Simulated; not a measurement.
The numbers come from plane-wave PAW DFT: r2SCAN, no spin polarisation, 500 eV, 5×5×5 Γ-centred k points, fermi-dirac occupations (width 0.1 eV). Nothing was relaxed.

Computed maps in the lattice plane spanned by b (left to right, 5.95 Å, 18 points from zero) and c (bottom to top, 5.95 Å, 18 points from zero), 60° apart, at height 0.771 along a. The fields are smooth PAW ones with compensation charges, not the true ones near nuclei.

Valence density. Digits on a logarithmic scale: 0 up to 0.03 e/Å³, each further digit a factor of 1.6, 9 from 1.3 e/Å³ up:
```
356654211345653112
368996411368986411
369999631369999741
258999952269999963
236999973248999985
213699974125899996
201357753102589985
200123432100246664
211101111111122333
234321000123432111
357764200135775311
369997420147999642
369999741137999964
358999962025999995
446999973113699996
434689974101368986
433456653100135665
344433332222222333
```

Task: The cell is K2NaAlF6. Which atoms lie within 0.2 Å of this plane, and where (fractions of b and c)?

Result: F at (0.23, 0.23), F at (0.23, 0.77), F at (0.77, 0.23), K at (0.75, 0.75). The whole cell:
```
Al F K Na
1.0
     0.00000    4.20686    4.20686
     4.20686    0.00000    4.20686
     4.20686    4.20686    0.00000
Al F K Na
1 6 2 1
Direct
  0.00000 0.00000 0.00000
  0.77070 0.22930 0.22930
  0.22930 0.77070 0.22930
  0.22930 0.77070 0.77070
  0.77070 0.22930 0.77070
  0.22930 0.22930 0.77070
  0.77070 0.77070 0.22930
  0.25000 0.25000 0.25000
  0.75000 0.75000 0.75000
  0.50000 0.50000 0.50000
```

Origin: a known structure type with other elements, at an estimated volume, so it need not be a known compound.

The run behind this (10 atoms in its input) took 65 s on one thread (processor not recorded). The program was a development build.
